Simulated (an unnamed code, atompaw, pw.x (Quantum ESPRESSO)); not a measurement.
**From atom to crystal: PAW (atompaw) potential for Pt**

```
Element                 : platinum (Pt)
Generator               : atompaw 4.2.0.5
Type                    : PAW
Functional              : LDA (PW92)
Relativity              : scalar-relativistic
Frozen core             : [Xe] 4f14
Valence charge          : 10
Reference configuration : 5d9 6s0 6p1
Partial waves           : 6s (bound, empty); 6s channel at 1.55 Ry; 6p (bound); 6p channel at 5.25 Ry; 5d (bound); 5d channel at -0.3 Ry
Local potential         : ultrasoft scheme with l = 3 at 0 Ry, radius 2.50 bohr
Core correction         : smooth core density matched at 2.80 bohr
Augmentation charge     : gaussian compensation charge, radius 2.85 bohr; PAW radius 3.00 bohr; waves and projectors: bloechl
```

Atomic tests: cutoffs needed: 25 Ry and 30 Ry (the cutoffs (Ry, on a coarse ladder) from which the occupation-weighted sum of valence levels, in a spherical-Bessel basis at the reference potential, stays within 10 and 1 mRy of its value at 400 Ry); ghost test: no extra level below or beside the all-electron valence levels (s, p, d, f tested) (spherical-Bessel basis up to 400 Ry, 20 bohr box); lowest eigenvalue of the overlap operator: 0.38 (s channel).

Crystal test: fcc Pt in pw.x 7.5, no spin, 14³ k-points, Fermi–Dirac smearing 0.01 Ry, cutoffs 40/400 Ry. The reference is all-electron LAPW (unnamed code) with the same functional, mesh and smearing; V0 and B0 come from Birch–Murnaghan fits to the pressures at five volumes. Errors are pseudo minus all-electron; Δ is the rms difference of the E(V) curves that follow from these fits, minima aligned, over ±6 % about the mean V0. Mesh and smearing are coarse, so the numbers serve the comparison and aren't converged zero-temperature values; the lattice is a test structure that the element need not adopt.

```tsv
V (Å³/atom)	P all-electron (GPa)	P pseudo (GPa)
14.025	18.50	14.17
14.394	8.78	4.81
14.763	0.47	-3.19
15.132	-6.63	-9.98
15.501	-12.68	-15.76
```

All-electron: a0 = 3.896 Å (V0 = 14.79 Å³/atom), B0 = 304.3 GPa.

Pseudopotential: mean pressure error (GPa): -3.68; a0 (Å): 3.881; a0 error (%): -0.40; B0 error (%): +2.4; Δ (meV/atom): 11.9. The largest radius (3.00 bohr) exceeds half the bond length (2.60 bohr), so the spheres overlap, which is one possible source of error among others.

Q: At the middle volume, how do free energy and pressure move when the wave cutoff is lowered (ecutrho held at 400 Ry)?

A:

```json
{"cutoff (Ry)": "18", "shift of F (meV/atom)": "+734.2", "shift of P (GPa)": "-35.98"}
{"cutoff (Ry)": "24", "shift of F (meV/atom)": "+80.8", "shift of P (GPa)": "-5.04"}
{"cutoff (Ry)": "32", "shift of F (meV/atom)": "+5.6", "shift of P (GPa)": "-0.42"}
```

The run at the middle volume (104 k-points, 8 iterations) took about 6.3 s on one core of a shared host (AMD EPYC 9R45 96-Core Processor, 96 threads, 376 GiB, load 73).
